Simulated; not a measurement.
## Kick test of a cell of Ti3RuO8

It was reached by relaxing an invented guess, and it needn't be the stable form of this composition.

These are results of DFT PBE, scalar-relativistic, plane waves, PAW, not measurements. Settings: cutoff 420 eV, Γ-centred mesh 8×8×6 on the computed 12-atom cell, Gaussian smearing of 0.10 eV; collinear spin from starting moments 0.0 0.0 0.0 -1.1 0.0 0.0 0.0 0.0 0.0 0.0 0.0 0.0 μB.

The cell below (12 atoms, space group Cmmm (No. 65)) is relaxed within its symmetry.

```yaml
crystal:
  lattice:
    - [3.31146, -3.27280, 0.00000]
    - [3.31146, 3.27280, 0.00000]
    - [0.00000, 0.00000, 5.93950]
  atoms:
    - { symbol: Ti, position: [0.50000, 0.50000, 0.74779] }
    - { symbol: Ti, position: [0.50000, 0.50000, 0.25221] }
    - { symbol: Ti, position: [0.00000, 0.00000, 0.50000] }
    - { symbol: Ru, position: [0.00000, 0.00000, 0.00000] }
    - { symbol: O, position: [0.30352, 0.69648, 0.00000] }
    - { symbol: O, position: [0.30531, 0.69469, 0.50000] }
    - { symbol: O, position: [0.80158, 0.80158, 0.74601] }
    - { symbol: O, position: [0.80158, 0.80158, 0.25399] }
    - { symbol: O, position: [0.19842, 0.19842, 0.74601] }
    - { symbol: O, position: [0.19842, 0.19842, 0.25399] }
    - { symbol: O, position: [0.69648, 0.30352, 0.00000] }
    - { symbol: O, position: [0.69469, 0.30531, 0.50000] }
```

For the test it was strained at random (σ = 1.5 % a component), the atoms were moved at random (σ = 0.10 Å), and all was relaxed again on a coarse 6×6×4 mesh (in the run’s order of axes) with 0.20 eV smearing, with no symmetry imposed.

Another magnetic order may lie lower.

**Question.** What happens?

**Answer.** It returns, within 1 meV/atom of the unmoved cell on that mesh and with the same symmetry when read at 0.1 Å. No instability shows in this cell; modes of other wave vectors, which need another repeat, aren't tested.

Wall-clock times with 12 atoms in the input, where recorded: PBE single point, 18 s; PBE cell relaxation (2 runs), 4 to 5.7 min each. They ran on 4 threads of Arm Neoverse V2. Launch command: `dft run input.yaml --threads 4 --pin off --max-ram 8192MiB --backend cpu --events-out ev --progress --plain --runs-dir out`. This isn't a like-for-like benchmark. The hosts were shared with other jobs. The program was a development build.
